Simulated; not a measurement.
# EuS, relaxed from a wurtzite start to space group P6_3/mmc (read at 0.02 Å)

Computed with an electronic-structure code (plane waves, PAW, 420 eV cutoff): PBE+U (U_eff = 6 eV on Eu 4f), scalar-relativistic, collinear spin, Γ-centred 4×4×4 mesh, 0.05 eV Gaussian smearing; PAW files: the program's generated set soft_2.

```
Eu S
1.0
     5.03594    0.00000    0.00000
    -2.51797    4.36125    0.00000
     0.00000    0.00000    5.94264
Eu S
2 2
Direct
  0.66667 0.33333 0.06259
  0.33333 0.66667 0.56259
  0.66667 0.33333 0.56261
  0.33333 0.66667 0.06261
```

This is a trial structure: such lanthanide and actinide compounds mostly take the rock-salt structure.

Starting moments: Eu 7.5 μB on each such atom, all parallel.

The open shells were started in several ways at this geometry:
- carried from the relaxation
- from atoms, symmetry kept, no search for lower states
- from atoms, default search
- from atoms, wider search

**Question.** Do they end in different states?

**Answer.** No. All 4 end within 0.5 meV/atom, with a gap of 1.50 eV, spin moments Eu 6.86; S -0.06 μB and occupations Eu1 up: 0.99 1.00 1.00 1.00 1.00 1.00 1.00; Eu1 down: 0.00 0.00 0.00 0.00 0.00 0.00 0.00; Eu2 up: 0.99 1.00 1.00 1.00 1.00 1.00 1.00; Eu2 down: 0.00 0.00 0.00 0.00 0.00 0.00 0.00.

For elements this heavy, spin–orbit coupling would shift levels and gaps; it isn't included here. Site moments are of spin, integrated over atomic spheres.

Time and hardware: 5 of the runs behind this (inputs of 4 atoms) took 3.7 to 87 s of wall time each (median 48 s), on 2 threads of Intel Xeon Platinum 8488C (Sapphire Rapids). Launch command: `dft run input.yaml --threads 2 --pin off --max-ram 2662MiB --backend cpu --events-out ev --progress --plain --runs-dir out`. The hosts were shared with other jobs. The program was a development build.
